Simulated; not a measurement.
# BAs (F-43m): how far a G0W0 gap depends on its settings, part 2 of 2

Plane waves. Earlier steps stand in the parts before.

## (4) From PBE, 15 empty bands, 60 eV

input.yaml

```yaml
crystal:
  lattice:
    - [0.0, 2.3918676038, 2.3918676038]
    - [2.3918676038, 0.0, 2.3918676038]
    - [2.3918676038, 2.3918676038, 0.0]
  atoms:
    - { symbol: B, position: [0.0, 0.0, 0.0] }
    - { symbol: As, position: [0.25, 0.25, 0.25] }
kpoints:
  mp_grid: { grid: [4, 4, 4] }
hamiltonian:
  xc: pbe
scf:
  occupations: { method: fixed }
gw:
  n_empty_bands: 15
  ecut_chi: 60
  qp_bands: [v1, c1]
  qp_kpoints: band_edges
  screening: { model: contour_deformation }
```

Started as:

```sh
> dft run input.yaml --threads 4 --pin off --max-ram 3686MiB --backend cpu --events-out ev --progress --plain --runs-dir out
```

Standard output:

```text
Warning: RAYON_NUM_THREADS=4 ignored (pool sized by the plan → 4); use --threads N
Engine: dft, aarch64-unknown-linux-gnu
Pseudopotentials: kind: paw
Pseudopotential: B, paw, valence charge 3, recommended cutoff 420 eV (normal), B.paw
Pseudopotential: As, paw, valence charge 15, recommended cutoff 420 eV (normal), As.paw
Functional definition: PBE
  parameter kappa = 0.804
  parameter beta = 0.06672455060314922
  exchange = pbe_x(kappa = kappa, mu = beta*pi^2/3)
  correlation = pbe_c(beta = beta)
Crystal: 2 atoms, lattice volume = 27.368 Å³
Basis set: ecut = 420 eV, 531 PW (Γ)
Bands: 13, of which v1, the nominal top of the filled ones, is band 9 counted from 1 (8 counted from 0)
Symmetry: 24 space group operations
Space group: F-43m (ITA 216), of the structure as read, at distance tolerance 3.0e-5 Å
k-points: 8 of 64 (time reversal used)
Non-local potential: B, projectors of the file, l = 0: 2, l = 1: 2, l = 2: 1
Non-local potential: As, projectors of the file, l = 0: 2, l = 1: 2, l = 2: 3, l = 3: 1
PAW form: soft (Blöchl's): semilocal exchange-correlation on the pseudo side does not see the compensation charge
PAW one-centre angular grid: B, 110 points (default); XC on 64 Gauss nodes
PAW one-centre angular grid: As, 590 points (default); XC on 64 Gauss nodes
Initial density: superposition of atomic densities (neutral atoms: chi_scale 0, normalization atom), corrected by the library's trained network
Initial wavefunctions: pseudopotential atomic-orbital guess
Functional: x = pbe(κ = 0.804, μ = 0.2195149727645171), c = pbe(β = 0.06672455060314922)
SCF iter   1: F=—  HF=-5011.924699 eV  |F-HF|=—  |Δ(HF+E_count)|=         —  Δρ=2.43e-3  dr2=1.94e-3  ethr=1.77e-3  ⟨swp⟩=4.4  Hψ=513  notcnv=0  defer=12
preconditioner: auto → none  [insulator: Δε(μ)=1.448 eV  Ē_g=12.283 eV  n_scr=8 (ndim 8)  ℏωp=20.1 eV  f_vac=0.001  ε∞_Penn≈3.7]
SCF iter   2: F=—  HF=-5011.924226 eV  |F-HF|=—  |Δ(HF+E_count)|=   4.72e-4  Δρ=1.01e-3  dr2=2.72e-4  ethr=1.08e-5  ⟨swp⟩=2.0  Hψ=195  notcnv=0  defer=13
SCF iter   3: F=—  HF=-5011.924257 eV  |F-HF|=—  |Δ(HF+E_count)|=   3.06e-5  Δρ=1.53e-4  dr2=4.93e-6  ethr=1.51e-6  ⟨swp⟩=2.9  Hψ=188  notcnv=0  defer=13
SCF iter   4: F=—  HF=-5011.924259 eV  |F-HF|=—  |Δ(HF+E_count)|=   1.54e-6  Δρ=6.80e-5  dr2=8.67e-7  ethr=2.74e-8  ⟨swp⟩=2.0  Hψ=176  notcnv=0
SCF iter   5: F=—  HF=-5011.924259 eV  |F-HF|=—  |Δ(HF+E_count)|=   6.44e-7  Δρ=2.60e-5  dr2=1.30e-7  ethr=4.82e-9  ⟨swp⟩=3.0  Hψ=178  notcnv=0
SCF iter   6: F=-5011.924259 eV  HF=-5011.924259 eV  |F-HF|=7.67e-9  |Δ(HF+E_count)|=   1.26e-7  Δρ=5.16e-6  dr2=4.29e-9  ethr=5.56e-10  ⟨swp⟩=4.0  Hψ=389  notcnv=0
SCF 1 converged in 6 iterations: F = -5011.924259 eV  dr2 = 4.29e-9
NSCF: frozen V_eff on 8 k-points
G₀W₀ screening: q 1/8
G₀W₀ screening: q 2/8 (q-point 5)
G₀W₀ screening: q 3/8 (q-point 6)
G₀W₀ screening: q 4/8 (q-point 2)
G₀W₀ screening: q 5/8 (q-point 4)
G₀W₀ screening: q 6/8 (q-point 8)
G₀W₀ screening: q 7/8 (q-point 3)
G₀W₀ screening: q 8/8 (q-point 7)
G₀W₀ self-energy: k 1/5
G₀W₀ self-energy: k 2/5
G₀W₀ self-energy: k 3/5
G₀W₀ self-energy: k 4/5
G₀W₀ self-energy: k 5/5
NSCF: frozen V_eff on 1 k-points
SCF converged after 6 iterations
Free energy (F): -5011.924259 eV
Harris-Foulkes:  -5011.924259 eV  (|F-HF|=7.67e-9)
Internal energy: -5011.924259 eV  (E = F + TS)
E sigma→0 (E₀):  -5011.924259 eV
Fermi energy:    11.097532 eV
--- Per-component energies (eV) ---
  E_band       = -210.415636
  E_kinetic    = 152.651860
  E_local      = -1698.657513  (includes V_loc(G=0)·N_el)
  E_nonlocal   = -657.989614
  E_hartree    = 942.231825
  E_xc         = -111.393671
  E_vxc        = -117.619599  (∫ρ·V_xc dr)
  E_paw        = -1915.421942  (= ΣΔE_a)
  E_vpaw       = 226.734365  (= ΣTr[D̂ρ^β])
  E_aug_tail   = 0.000007  (compensation charges beyond the density's cutoff)
  E_ewald      = -1723.345211
  E_smearing   = -0.000000  (= −TS)
  E_closure    = 0.000000  (closes the sum)
  Σ components = -5011.924259   (vs F -5011.924259, Δ=0.00e0)
--- Band table (eV; the first three rows and the last of 8) ---
  k-point 0: bands = ["-24.7001", "-24.7001", "-24.7001", "-24.6786", "-24.6786", "-4.2791", "11.0975", "11.0975", "11.0975", "14.3567", "14.3567", "14.3567", "15.7207"]
  k-point 1: bands = ["-24.6985", "-24.6966", "-24.6966", "-24.6779", "-24.6779", "-3.2811", "6.1680", "9.9509", "9.9509", "14.1343", "15.7336", "15.7336", "18.9729"]
  k-point 2: bands = ["-24.6969", "-24.6944", "-24.6944", "-24.6759", "-24.6759", "-1.4224", "2.3385", "9.2805", "9.2805", "13.7576", "15.8690", "15.8690", "19.9665"]
  k-point 7: bands = ["-24.6967", "-24.6930", "-24.6847", "-24.6812", "-24.6755", "0.0399", "3.0601", "5.6276", "5.9243", "16.3544", "17.0133", "17.8896", "18.1040"]
--- G₀W₀: contour deformation, 6 samples at zero and on the imaginary axis and 2 off it, 64 q-points, 15 empty bands' worth ---
  eigenvalues of the whole cell's RPA ε∞ on this k-mesh (on a slab, of 1 + 4πα/V) = 14.6092, 14.6092, 14.6092; static W/v taken at q = 0 is 0.068450
  bands read: the sum over 24 bands ends inside a degenerate multiplet in 4 slots, whose members it reads at an even weight; the widest, k=0: bands 24 to 26 (counted from 1) at 1/3 each
  gw.qp_kpoints: band_edges: 5 of 8 stored k-points solved, in 1 pass; an edge of the gap read off the rows below is read off those points alone
    valence top: of the k-points left out ik 5 came nearest to being solved in a further pass, in band 9 (counted from 1, as in the quasiparticle table): it holds the edge there only if its correction is more favourable than any solved in that band by at least 1.963 eV; those differ by 0.359 eV
    conduction bottom: of the k-points left out ik 4 came nearest to being solved in a further pass, in band 10 (counted from 1, as in the quasiparticle table): it holds the edge there only if its correction is more favourable than any solved in that band by at least 0.957 eV; those differ by 0.490 eV
    ik  band        ε_KS         Σx   Σc(E_QP)       V_xc       Z   E_QP_lin       E_QP  E_QP is
     0     9     11.0975   -16.7542     2.0210   -15.0439  0.8002    11.4076    11.4082  root
     0    10     14.3567    -8.9525    -3.7913   -13.7800  0.7996    15.4036    15.3929  root
     1     9      9.9509   -16.7038     2.2799   -14.6380  0.7947    10.1647    10.1651  root
     1    10     14.1343    -9.5435    -4.0368   -14.6386  0.7944    15.2040    15.1926  root
     2     9      9.2805   -16.9558     2.5703   -14.5321  0.7898     9.4269     9.4271  root
     2    10     13.7576    -9.8149    -3.9922   -14.8366  0.7963    14.7981    14.7871  root
     3     9      8.4017   -16.6582     2.7093   -14.0122  0.7840     8.4649     8.4650  root
     3    10     12.7483    -8.2261    -3.6126   -12.6103  0.8061    13.5244    13.5197  root
     6     9      7.0305   -16.9841     3.2480   -13.6880  0.7672     6.9824     6.9825  root
     6    10     12.5252    -7.7479    -3.6794   -11.9957  0.8078    13.0961    13.0936  root
```

Run time: 1.8 s. Hardware: 4 threads of Arm Neoverse N1, shared host; peak memory 0.29 GiB.

On its 4×4×4 mesh the gap goes from 1.43 eV (PBE) to 1.69 eV, a shift of +0.26 eV, with 15 empty bands and a screening cutoff of 60 eV. The renormalisation factors Z of the two edge bands lie between 0.77 and 0.81.

## (5) From PBE, 60 empty bands, 2000 eV

Edit input.yaml of step 4 so:

```diff
@@ -15,4 +15,4 @@
 gw:
-  n_empty_bands: 15
-  ecut_chi: 60
+  n_empty_bands: 60
+  ecut_chi: 2000
   qp_bands: [v1, c1]
```

Started as:

```sh
> dft run input.yaml --threads 4 --pin off --max-ram 3686MiB --backend cpu --events-out ev --progress --plain --runs-dir out
```

Standard output:

```text
Warning: RAYON_NUM_THREADS=4 ignored (pool sized by the plan → 4); use --threads N
[... 9 set-up lines as earlier in the session ...]
Crystal: 2 atoms, lattice volume = 27.368 Å³
Basis set: ecut = 420 eV, 531 PW (Γ)
Bands: 13, of which v1, the nominal top of the filled ones, is band 9 counted from 1 (8 counted from 0)
[... 2 set-up lines as earlier in the session ...]
k-points: 8 of 64 (time reversal used)
[... 8 set-up lines as earlier in the session ...]
SCF iter   1: F=—  HF=-5011.924699 eV  |F-HF|=—  |Δ(HF+E_count)|=         —  Δρ=2.43e-3  dr2=1.94e-3  ethr=1.77e-3  ⟨swp⟩=4.4  Hψ=513  notcnv=0  defer=12
preconditioner: auto → none  [insulator: Δε(μ)=1.448 eV  Ē_g=12.283 eV  n_scr=8 (ndim 8)  ℏωp=20.1 eV  f_vac=0.001  ε∞_Penn≈3.7]
SCF iter   2: F=—  HF=-5011.924226 eV  |F-HF|=—  |Δ(HF+E_count)|=   4.72e-4  Δρ=1.01e-3  dr2=2.72e-4  ethr=1.08e-5  ⟨swp⟩=2.0  Hψ=195  notcnv=0  defer=13
SCF iter   3: F=—  HF=-5011.924257 eV  |F-HF|=—  |Δ(HF+E_count)|=   3.06e-5  Δρ=1.53e-4  dr2=4.93e-6  ethr=1.51e-6  ⟨swp⟩=2.9  Hψ=188  notcnv=0  defer=13
SCF iter   4: F=—  HF=-5011.924259 eV  |F-HF|=—  |Δ(HF+E_count)|=   1.54e-6  Δρ=6.80e-5  dr2=8.67e-7  ethr=2.74e-8  ⟨swp⟩=2.0  Hψ=176  notcnv=0
SCF iter   5: F=—  HF=-5011.924259 eV  |F-HF|=—  |Δ(HF+E_count)|=   6.44e-7  Δρ=2.60e-5  dr2=1.30e-7  ethr=4.82e-9  ⟨swp⟩=3.0  Hψ=178  notcnv=0
SCF iter   6: F=-5011.924259 eV  HF=-5011.924259 eV  |F-HF|=7.67e-9  |Δ(HF+E_count)|=   1.26e-7  Δρ=5.16e-6  dr2=4.29e-9  ethr=5.56e-10  ⟨swp⟩=4.0  Hψ=389  notcnv=0
SCF 1 converged in 6 iterations: F = -5011.924259 eV  dr2 = 4.29e-9
NSCF: frozen V_eff on 8 k-points
G₀W₀ screening: q 1/8
```

Wall time 2.1 min (4 threads of Arm Neoverse N1, shared host).

Time ran out before the end; no value is taken from it. The screening cutoff exceeds what the wave-function basis carries.

## (6) Results

This closing draws on all 2 parts.

```
start  potentials   frequencies  empty bands  cutoff (eV)   mesh  Kohn-Sham gap (eV)  G0W0 gap (eV)
  LDA         PAW  pole at 5 eV           60           80  4×4×4                1.32           1.84
  PBE         PAW          full          150          100  4×4×4                1.43           1.89
  PBE         PAW          full           15           60  4×4×4                1.43           1.69
```

Gaps are those on each run's own mesh. Runs that failed or were set aside have no row.

Over the runs in the table the G0W0 gap on the mesh spans 1.69 to 1.89 eV, and the shift from the starting levels +0.26 to +0.52 eV; where more than one setting differs between two runs, no single one explains their difference. The G0W0 figures hold for the stated bands, cutoff and mesh and aren't extrapolated.
